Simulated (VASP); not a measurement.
**CaS in VASP: one cell, several levels of theory**

What does VASP give for rocksalt CaS, the cell held fixed? Runs: PBE, r2SCAN, LDA, PBEsol, GW on PBE.

Program: VASP 6.6.1. PAW datasets, plane waves. Spin-unpolarised throughout; all numbers are computed.

**1. The system as given**

The cell comes from an earlier relaxation with r2SCAN in another program.

The symmetry is Fm-3m (No. 225, cubic); conventional cell a = 5.696 Å, 23.10 Å³ an atom. Near Ca stand 6 S at 2.85 Å; near S stand 6 Ca at 2.85 Å.

The structure in full:

```cif
data_structure
_symmetry_space_group_name_H-M 'P 1'
_symmetry_Int_Tables_number 1
_cell_length_a 4.0276
_cell_length_b 4.0276
_cell_length_c 4.0276
_cell_angle_alpha 60.000
_cell_angle_beta 60.000
_cell_angle_gamma 60.000
_cell_volume 46.20
loop_
_atom_site_label
_atom_site_type_symbol
_atom_site_fract_x
_atom_site_fract_y
_atom_site_fract_z
_atom_site_occupancy
Ca1 Ca 0.00000 0.00000 0.00000 1
S1 S 0.50000 0.50000 0.50000 1
```

**2. PBE**

Input file INCAR:

```
ENCUT = 520.000000
SIGMA = 0.020000
EDIFF = 1.00e-07
GGA = PE
PREC = Accurate
IBRION = -1
ISIF = 2
ISMEAR = -1
NBANDS = 15
NELM = 120
NSW = 0
LASPH = .TRUE.
LCHARG = .FALSE.
LWAVE = .FALSE.
LREAL = .FALSE.
```

Input file KPOINTS:

```
KPOINTS created by Atomic Simulation Environment
0
Gamma
8 8 8
0 0 0
```

Input file KPOINTS_OPT:

```
special points
6
Reciprocal
0.0000000000 0.0000000000 0.0000000000 1
0.5000000000 0.0000000000 0.5000000000 1
0.5000000000 0.2500000000 0.7500000000 1
0.3750000000 0.3750000000 0.7500000000 1
0.5000000000 0.5000000000 0.5000000000 1
0.6250000000 0.2500000000 0.6250000000 1
```

Input file POSCAR:

```
Ca S
 1.0000000000000000
     0.0000000000000000    2.8479451032394798    2.8479451032394798
     2.8479451032394798    0.0000000000000000    2.8479451032394798
     2.8479451032394798    2.8479451032394798    0.0000000000000000
 Ca  S
   1   1
Cartesian
  0.0000000000000000 -0.0000000000000000 -0.0000000000000000
  2.8479451032394798  2.8479451032394798  2.8479451032394798
```

The run uses the recommended PBE PAW datasets (16 valence electrons a neutral cell).

The run is started by

```bash
$ mpirun -np 1 vasp_std
```

Printed to the terminal (iteration lines stand in OSZICAR):

```text
POSCAR found type information on POSCAR CaS
 POSCAR found :  2 types and       2 ions
 LDA part: xc-table for (Slater+PW92), standard interpolation
 POSCAR, INCAR and KPOINTS ok, starting setup
 FFT: planning ... GRIDC
 FFT: planning ... GRID_SOFT
 FFT: planning ... GRID
 WAVECAR not read
 entering main loop
 Start KPOINTS_OPT (optional k-point list driver)
k-point batch [1-6\6]
```

OSZICAR:

```text
N       E                     dE             d eps       ncg     rms          rms(c)
DAV:   1     0.107161174236E+03    0.10716E+03   -0.76637E+03   870   0.100E+03
DAV:   2    -0.584983729317E+01   -0.11301E+03   -0.10727E+03  1073   0.251E+02
DAV:   3    -0.103919754801E+02   -0.45421E+01   -0.45043E+01  1231   0.482E+01
DAV:   4    -0.106187026752E+02   -0.22673E+00   -0.22661E+00  1212   0.906E+00
DAV:   5    -0.106203366163E+02   -0.16339E-02   -0.16338E-02  1216   0.868E-01    0.505E+00
DAV:   6    -0.103647949462E+02    0.25554E+00   -0.39495E-01  1045   0.324E+00    0.338E+00
DAV:   7    -0.103573656885E+02    0.74293E-02   -0.10718E-01  1128   0.204E+00    0.180E+00
DAV:   8    -0.103642084852E+02   -0.68428E-02   -0.20067E-02   982   0.117E+00    0.330E-01
DAV:   9    -0.103637532128E+02    0.45527E-03   -0.10800E-03  1087   0.319E-01    0.829E-02
DAV:  10    -0.103640091961E+02   -0.25598E-03   -0.30303E-04  1121   0.124E-01    0.264E-02
DAV:  11    -0.103640526318E+02   -0.43436E-04   -0.73976E-05  1017   0.709E-02    0.243E-02
DAV:  12    -0.103640523542E+02    0.27769E-06   -0.38438E-06  1103   0.137E-02    0.632E-03
DAV:  13    -0.103640522697E+02    0.84491E-07   -0.50584E-07  1094   0.491E-03
   1 F= -.10364052E+02 E0= -.10364052E+02  d E =-.414402E-11
       N       E                     dE             ncg
DAV:   1    -0.566310825407E+02   -0.35210E+04      180
DAV:   2    -0.725765622730E+03   -0.66913E+03      215
DAV:   3    -0.751668282246E+03   -0.25903E+02      229
DAV:   4    -0.753135114964E+03   -0.14668E+01      257
DAV:   5    -0.753142755151E+03   -0.76402E-02      222
DAV:   6    -0.753142912777E+03   -0.15763E-03      291
DAV:   7    -0.753142913678E+03   -0.90106E-06      244
DAV:   8    -0.753142913698E+03   -0.20133E-07      218
```

The lines after F= are the extra pass for the points of KPOINTS_OPT, at fixed density; their E is not a total energy.

From OUTCAR:

```text
k-points           NKPTS =     29   k-points in BZ     NKDIM =     29   number of bands    NBANDS=     15

   NELECT =      16.0000    total number of electrons

   dimension x,y,z NGX =    30 NGY =   30 NGZ =   30
   dimension x,y,z NGXF=    60 NGYF=   60 NGZF=   60

  energy-cutoff  :      520.00
  volume of cell :       46.20
      direct lattice vectors                 reciprocal lattice vectors
     0.000000000  2.847945103  2.847945103    -0.175565182  0.175565182  0.175565182
     2.847945103  0.000000000  2.847945103     0.175565182 -0.175565182  0.175565182
     2.847945103  2.847945103  0.000000000     0.175565182  0.175565182 -0.175565182

 k-points in reciprocal lattice and weights: KPOINTS created by Atomic Simulation Env
   0.00000000  0.00000000  0.00000000       0.002
   0.12500000  0.00000000  0.00000000       0.016
   0.25000000  0.00000000  0.00000000       0.016
   0.37500000  0.00000000  0.00000000       0.016
   0.50000000  0.00000000  0.00000000       0.008
   0.12500000  0.12500000  0.00000000       0.012
   0.25000000  0.12500000  0.00000000       0.047
   0.37500000  0.12500000  0.00000000       0.047
[... 21 more k-points ...]

 E-fermi :   3.1436

 k-point     1 :       0.0000    0.0000    0.0000
  band No.  band energies     occupation
      1     -36.4747      2.00000
      2     -17.4547      2.00000
      3     -17.4547      2.00000
      4     -17.4547      2.00000
      5      -8.5994      2.00000
      6       2.7248      2.00000
      7       2.7248      2.00000
      8       2.7248      2.00000
      9       6.8696      0.00000
     10       6.8894      0.00000
     11       6.8894      0.00000
     12       6.8894      0.00000
     13       7.4828      0.00000
     14       7.4828      0.00000
     15      13.5896      0.00000

 k-point     2 :       0.1250    0.0000    0.0000
  band No.  band energies     occupation
      1     -36.4730      2.00000
      2     -17.4799      2.00000
      3     -17.4566      2.00000
      4     -17.4566      2.00000
      5      -8.4918      2.00000
      6       2.0653      2.00000
      7       2.4999      2.00000
      8       2.4999      2.00000
      9       6.8827      0.00000
     10       7.1178      0.00000
     11       7.1178      0.00000
     12       7.6415      0.00000
     13       7.8902      0.00000
     14       7.8902      0.00000
     15      13.7171      0.00000

 k-point     3 :       0.2500    0.0000    0.0000
  band No.  band energies     occupation
      1     -36.4690      2.00000
      2     -17.5394      2.00000
      3     -17.4613      2.00000
      4     -17.4613      2.00000
      5      -8.2188      2.00000
      6       0.9028      2.00000
      7       2.0569      2.00000
      8       2.0569      2.00000
      9       7.0099      0.00000
     10       7.6967      0.00000
     11       7.6967      0.00000
     12       8.9043      0.00000
     13       8.9043      0.00000
     14       8.9801      0.00000
     15      13.0855      0.00000

 k-point     4 :       0.3750    0.0000    0.0000
  band No.  band energies     occupation
      1     -36.4650      2.00000
      2     -17.5974      2.00000
      3     -17.4659      2.00000
      4     -17.4659      2.00000
      5      -7.9218      2.00000
      6      -0.0178      2.00000
      7       1.6999      2.00000
      8       1.6999      2.00000
      9       7.4431      0.00000
     10       8.4651      0.00000
     11       8.4651      0.00000
     12       9.3119      0.00000
     13      10.0681      0.00000
     14      10.0681      0.00000
     15      12.5985      0.00000

 k-point     5 :       0.5000    0.0000    0.0000
  band No.  band energies     occupation
      1     -36.4633      2.00000
      2     -17.6210      2.00000
      3     -17.4678      2.00000
      4     -17.4678      2.00000
      5      -7.7898      2.00000
      6      -0.3656      2.00000
      7       1.5688      2.00000
      8       1.5688      2.00000
      9       7.9437      0.00000
     10       8.7860      0.00000
     11       8.9208      0.00000
     12       8.9208      0.00000
     13      10.8698      0.00000
     14      10.8698      0.00000
     15      11.5738      0.00000

[... the tables of k-points 6 to 29 left out ...]

  Total        0.1840949      0.1840949      0.1840949     -0.0000000      0.0000000      0.0000000
  in kB        6.3845096      6.3845096      6.3845096     -0.0000000      0.0000000      0.0000000
  external PRESSURE =       6.3845096 kB  Pullay stress =       0.0000000 kB

 POSITION                                       TOTAL-FORCE (eV/Angst)
 -----------------------------------------------------------------------------------
      0.00000      0.00000      0.00000         0.000000     -0.000000      0.000000
      2.84795      2.84795      2.84795        -0.000000      0.000000     -0.000000
 -----------------------------------------------------------------------------------
    total drift:                               -0.000000      0.000000      0.000000

  FREE ENERGIE OF THE ION-ELECTRON SYSTEM (eV)
  ---------------------------------------------------
  free  energy   TOTEN  =       -10.3640522697 eV

  energy  without entropy=      -10.3640522697  energy(sigma->0) =      -10.36405227
```

The levels at the points of KPOINTS_OPT are read from vasprun.xml.

Levels at the named points, in eV from the top of band v (v: the last filled band by count, c: the next):

| point | v−1 | v | c | c+1 |
| --- | --- | --- | --- | --- |
| Γ | 0.00 | 0.00 | 4.14 | 4.16 |
| X | -0.81 | -0.81 | 2.36 | 5.60 |
| W | -1.78 | -1.55 | 4.83 | 4.83 |
| K | -1.87 | -1.02 | 3.68 | 6.30 |
| L | -1.16 | -1.16 | 5.22 | 6.06 |
| U | -1.87 | -1.02 | 3.68 | 6.30 |

PBE gives an indirect gap of 2.36 eV, from Γ to (0.50, 0.50, 0.00); the least direct gap is 3.16 eV. Pressure: 0.64 GPa; the forces vanish within 0.01 eV/Å.

**3. Single point with r2SCAN**

Input file INCAR:

```
ENCUT = 520.000000
SIGMA = 0.010000
EDIFF = 1.00e-07
ALGO = Normal
METAGGA = R2SCAN
PREC = Accurate
IBRION = -1
ISIF = 2
ISMEAR = 0
NBANDS = 15
NELM = 120
NSW = 0
LASPH = .TRUE.
LCHARG = .FALSE.
LWAVE = .FALSE.
LREAL = .FALSE.
```

KPOINTS is that of step 2.

KPOINTS_OPT is that of step 2.

POSCAR is that of step 2.

The run is started by

```bash
$ mpirun -np 1 vasp_std
```

Printed to the terminal (iteration lines stand in OSZICAR):

```text
POSCAR found type information on POSCAR CaS
 POSCAR found :  2 types and       2 ions
 -----------------------------------------------------------------------------
|                                                                             |
|                                                                             |
|     You enforced a specific xc type in the INCAR file but a different       |
|     I HOPE YOU KNOW WHAT YOU ARE DOING!                                     |
|                                                                             |
 -----------------------------------------------------------------------------

 LDA part: xc-table for (None), standard interpolation
 POSCAR, INCAR and KPOINTS ok, starting setup
 FFT: planning ... GRIDC
 FFT: planning ... GRID_SOFT
 FFT: planning ... GRID
 WAVECAR not read
 entering main loop
 Start KPOINTS_OPT (optional k-point list driver)
k-point batch [1-6\6]
```

OSZICAR:

```text
N       E                     dE             d eps       ncg     rms          rms(c)
DAV:   1     0.987315273497E+02    0.98732E+02   -0.78176E+03   870   0.103E+03
DAV:   2    -0.181903727702E+02   -0.11692E+03   -0.11085E+03  1073   0.259E+02
DAV:   3    -0.229506182398E+02   -0.47602E+01   -0.47086E+01  1252   0.503E+01
DAV:   4    -0.232055613363E+02   -0.25494E+00   -0.25472E+00  1233   0.978E+00
DAV:   5    -0.232071448403E+02   -0.15835E-02   -0.15834E-02  1223   0.866E-01    0.483E+00
DAV:   6    -0.199279275143E+02    0.32792E+01   -0.15522E+00  1245   0.108E+01    0.438E+00
DAV:   7    -0.199417633158E+02   -0.13836E-01   -0.32480E-01   996   0.343E+00    0.171E+00
DAV:   8    -0.199404217537E+02    0.13416E-02   -0.27136E-02  1047   0.109E+00    0.881E-01
DAV:   9    -0.199415610978E+02   -0.11393E-02   -0.61063E-03   968   0.765E-01    0.259E-01
DAV:  10    -0.199415907488E+02   -0.29651E-04   -0.18749E-04  1167   0.124E-01    0.985E-02
DAV:  11    -0.199416103602E+02   -0.19611E-04   -0.16065E-04   940   0.862E-02    0.778E-02
DAV:  12    -0.199416166481E+02   -0.62879E-05   -0.10884E-05  1318   0.247E-02    0.181E-02
DAV:  13    -0.199416182959E+02   -0.16478E-05   -0.10203E-06   947   0.745E-03    0.474E-03
DAV:  14    -0.199416187489E+02   -0.45300E-06   -0.13287E-07   746   0.284E-03    0.890E-04
DAV:  15    -0.199416188300E+02   -0.81091E-07   -0.18341E-08   491   0.111E-03
   1 F= -.19941619E+02 E0= -.19941619E+02  d E =-.135390E-55
       N       E                     dE             ncg
DAV:   1    -0.922635247581E+02   -0.35567E+04      180
DAV:   2    -0.795274290768E+03   -0.70301E+03      215
DAV:   3    -0.822138485716E+03   -0.26864E+02      230
DAV:   4    -0.823436266495E+03   -0.12978E+01      270
DAV:   5    -0.823448530152E+03   -0.12264E-01      237
DAV:   6    -0.823448690261E+03   -0.16011E-03      262
DAV:   7    -0.823448691654E+03   -0.13933E-05      252
DAV:   8    -0.823448691674E+03   -0.19110E-07      196
```

Parts of OUTCAR:

```text
k-points           NKPTS =     29   k-points in BZ     NKDIM =     29   number of bands    NBANDS=     15

   NELECT =      16.0000    total number of electrons

   dimension x,y,z NGX =    30 NGY =   30 NGZ =   30
   dimension x,y,z NGXF=    60 NGYF=   60 NGZF=   60

  energy-cutoff  :      520.00
  volume of cell :       46.20
      direct lattice vectors                 reciprocal lattice vectors
     0.000000000  2.847945103  2.847945103    -0.175565182  0.175565182  0.175565182
     2.847945103  0.000000000  2.847945103     0.175565182 -0.175565182  0.175565182
     2.847945103  2.847945103  0.000000000     0.175565182  0.175565182 -0.175565182

 k-points in reciprocal lattice and weights: KPOINTS created by Atomic Simulation Env
   0.00000000  0.00000000  0.00000000       0.002
   0.12500000  0.00000000  0.00000000       0.016
   0.25000000  0.00000000  0.00000000       0.016
   0.37500000  0.00000000  0.00000000       0.016
   0.50000000  0.00000000  0.00000000       0.008
   0.12500000  0.12500000  0.00000000       0.012
   0.25000000  0.12500000  0.00000000       0.047
   0.37500000  0.12500000  0.00000000       0.047
[... 21 more k-points ...]

 E-fermi :   2.5934

 k-point     1 :       0.0000    0.0000    0.0000
  band No.  band energies     occupation
      1     -38.2366      2.00000
      2     -18.3366      2.00000
      3     -18.3366      2.00000
      4     -18.3365      2.00000
      5      -9.3085      2.00000
      6       2.4846      2.00000
      7       2.4846      2.00000
      8       2.4846      2.00000
      9       7.1574      0.00000
     10       7.1574      0.00000
     11       7.1574      0.00000
     12       7.4064      0.00000
     13       7.7939      0.00000
     14       7.7939      0.00000
     15      14.0771      0.00000

 k-point     2 :       0.1250    0.0000    0.0000
  band No.  band energies     occupation
      1     -38.2349      2.00000
      2     -18.3624      2.00000
      3     -18.3384      2.00000
      4     -18.3383      2.00000
      5      -9.1978      2.00000
      6       1.8467      2.00000
      7       2.2639      2.00000
      8       2.2639      2.00000
      9       7.1829      0.00000
     10       7.3954      0.00000
     11       7.3954      0.00000
     12       8.1343      0.00000
     13       8.2085      0.00000
     14       8.2085      0.00000
     15      14.1820      0.00000

 k-point     3 :       0.2500    0.0000    0.0000
  band No.  band energies     occupation
      1     -38.2310      2.00000
      2     -18.4233      2.00000
      3     -18.3427      2.00000
      4     -18.3427      2.00000
      5      -8.9171      2.00000
      6       0.6794      2.00000
      7       1.8219      2.00000
      8       1.8219      2.00000
      9       7.3175      0.00000
     10       8.0021      0.00000
     11       8.0021      0.00000
     12       9.2545      0.00000
     13       9.2545      0.00000
     14       9.4770      0.00000
     15      13.5573      0.00000

 k-point     4 :       0.3750    0.0000    0.0000
  band No.  band energies     occupation
      1     -38.2270      2.00000
      2     -18.4828      2.00000
      3     -18.3471      2.00000
      4     -18.3470      2.00000
      5      -8.6124      2.00000
      6      -0.2610      2.00000
      7       1.4607      2.00000
      8       1.4607      2.00000
      9       7.7616      0.00000
     10       8.8124      0.00000
     11       8.8124      0.00000
     12       9.7371      0.00000
     13      10.4659      0.00000
     14      10.4659      0.00000
     15      13.0255      0.00000

 k-point     5 :       0.5000    0.0000    0.0000
  band No.  band energies     occupation
      1     -38.2253      2.00000
      2     -18.5069      2.00000
      3     -18.3489      2.00000
      4     -18.3488      2.00000
      5      -8.4771      2.00000
      6      -0.6179      2.00000
      7       1.3273      2.00000
      8       1.3273      2.00000
      9       8.2721      0.00000
     10       9.1684      0.00000
     11       9.3007      0.00000
     12       9.3007      0.00000
     13      11.3073      0.00000
     14      11.3073      0.00000
     15      11.9559      0.00000

[... the tables of k-points 6 to 29 left out ...]

  Total        0.0820556      0.0820556      0.0820556     -0.0000000     -0.0000000      0.0000000
  in kB        2.8457324      2.8457324      2.8457324     -0.0000000     -0.0000000      0.0000000
  external PRESSURE =       2.8457324 kB  Pullay stress =       0.0000000 kB

 POSITION                                       TOTAL-FORCE (eV/Angst)
 -----------------------------------------------------------------------------------
      0.00000      0.00000      0.00000         0.000000      0.000000      0.000000
      2.84795      2.84795      2.84795         0.000000     -0.000000     -0.000000
 -----------------------------------------------------------------------------------
    total drift:                               -0.000000      0.000000      0.000000

  FREE ENERGIE OF THE ION-ELECTRON SYSTEM (eV)
  ---------------------------------------------------
  free  energy   TOTEN  =       -19.9416188300 eV

  energy  without entropy=      -19.9416188300  energy(sigma->0) =      -19.94161883
```

The levels at the points of KPOINTS_OPT are read from vasprun.xml.

Band energies at the special points (eV, zero at the top of v, the last band that the electrons fill by count):

| point | v−1 | v | c | c+1 |
| --- | --- | --- | --- | --- |
| Γ | 0.00 | 0.00 | 4.67 | 4.67 |
| X | -0.82 | -0.82 | 2.80 | 6.18 |
| W | -1.80 | -1.55 | 5.36 | 5.36 |
| K | -1.87 | -1.03 | 4.17 | 6.91 |
| L | -1.16 | -1.16 | 5.79 | 6.68 |
| U | -1.87 | -1.03 | 4.17 | 6.91 |

The r2SCAN gap is 2.80 eV and indirect (Γ to X), with 3.63 eV as the least direct one. Pressure: 0.28 GPa; the forces vanish within 0.01 eV/Å.

(Part 1 of 3 ends here.)
